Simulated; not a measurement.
An input (plane waves, PAW) for HfC in the NiAs-type structure that has something wrong with it:

```yaml
crystal:
  lattice:
    - [3.233208679079, -2.886743930876e-11, 0.0]
    - [-1.616604339514, 2.800040851833, 0.0]
    - [0.0, 0.0, 5.7187526075]
  atoms:
    - { symbol: Hf, position: [0.0, 0.0, 0.0] }
    - { symbol: Hf, position: [0.0, 0.0, 0.5] }
    - { symbol: C, position: [0.3333333333333, 0.6666666666667, 0.25] }
    - { symbol: C, position: [0.6666666666667, 0.3333333333333, 0.75] }
basis:
  ecutwfc: 420
  ecutrho_ratio: 4
kpoints:
  mp_grid: { grid: [1, 1, 1] }
hamiltonian:
  xc: pbesol
scf:
  occupations: { method: gaussian, width: 0.05 }
  max_iter: 60
output:
  forces: true
  stress: true
```

Launched as:
```sh
dft run input.yaml --threads 4 --pin off --max-ram 4096MiB --backend cpu --events-out ev --progress --plain --runs-dir out
```

What the program printed:

```
SCF iter   1: F=—  HF=-31681.782195 eV  |F-HF|=—  |Δ(HF+E_count)|=         —  Δρ=5.73e-2  dr2=1.43e0
SCF iter   2: F=—  HF=-31681.527645 eV  |F-HF|=—  |Δ(HF+E_count)|=   2.55e-1  Δρ=3.67e-2  dr2=6.97e-1
SCF iter   3: F=—  HF=-31681.320621 eV  |F-HF|=—  |Δ(HF+E_count)|=   2.07e-1  Δρ=7.84e-3  dr2=4.15e-2
SCF iter   4: F=—  HF=-31681.319550 eV  |F-HF|=—  |Δ(HF+E_count)|=   1.07e-3  Δρ=5.08e-3  dr2=1.00e-2
SCF iter   5: F=—  HF=-31681.314586 eV  |F-HF|=—  |Δ(HF+E_count)|=   4.96e-3  Δρ=2.27e-3  dr2=1.56e-3
SCF iter   6: F=—  HF=-31681.315607 eV  |F-HF|=—  |Δ(HF+E_count)|=   1.02e-3  Δρ=4.63e-4  dr2=8.30e-5
SCF iter   7: F=—  HF=-31681.315712 eV  |F-HF|=—  |Δ(HF+E_count)|=   1.05e-4  Δρ=1.44e-4  dr2=8.94e-6
SCF iter   8: F=—  HF=-31681.315718 eV  |F-HF|=—  |Δ(HF+E_count)|=   5.53e-6  Δρ=3.50e-5  dr2=5.93e-7
SCF iter   9: F=—  HF=-31681.315719 eV  |F-HF|=—  |Δ(HF+E_count)|=   8.74e-7  Δρ=1.12e-5  dr2=6.41e-8
SCF iter  10: F=-31681.315719 eV  HF=-31681.315719 eV  |F-HF|=4.37e-10  |Δ(HF+E_count)|=   1.81e-8  Δρ=2.68e-6  dr2=2.79e-9
```

```
SCF 1 converged in 10 iterations: F = -31681.315719 eV  dr2 = 2.79e-9
SCF converged after 10 iterations
Free energy (F): -31681.315719 eV
E sigma→0 (E₀):  -31681.287133 eV
Entropy (-TS):   -0.057171 eV (-14.293 meV/atom)
Fermi energy:    20.982379 eV
--- Forces (eV/Å), atoms counted from 1 ---
  atom   1  Hf     0.00000000     0.00000000     0.00000000
  atom   2  Hf     0.00000000     0.00000000     0.00000000
  atom   3  C      0.00000000     0.00000000     0.00000000
  atom   4  C      0.00000000     0.00000000     0.00000000
--- Stress (GPa, compression-positive) ---
       36.942659       0.000000       0.000000
        0.000000      36.942659       0.000000
        0.000000       0.000000      -7.746422
  P = ⅓ Tr σ = 22.0463 GPa (220.463 kbar)
```

**Question.** What is wrong with it?

**Answer.** One k-point for a small cell. Against the sound input: kpoints.mp_grid.grid: [10, 10, 6] → [1, 1, 1] (the cap on iterations is only a precaution).

The run converged all the same; its pressure of 22 GPa shows the fault against the sound run's. Its energy lies 2473 meV/atom from the sound one. It ran for 0.7 s on 4 threads of Arm Neoverse N1 (shared host), peak memory 0.35 GiB. The run before the change (PBEsol, 420 eV, 10×10×6 mesh) gave:

```tsv
run	P (GPa)	gap on the mesh (eV)	cell moment (μB)	largest force component (eV/Å)
sound	0.0	metal	–	0.000
spoiled	22.0	0 (bands touch)	–	0.000
```

The cell came from substitution into a structure type; whether the compound takes it is for experiment to say.
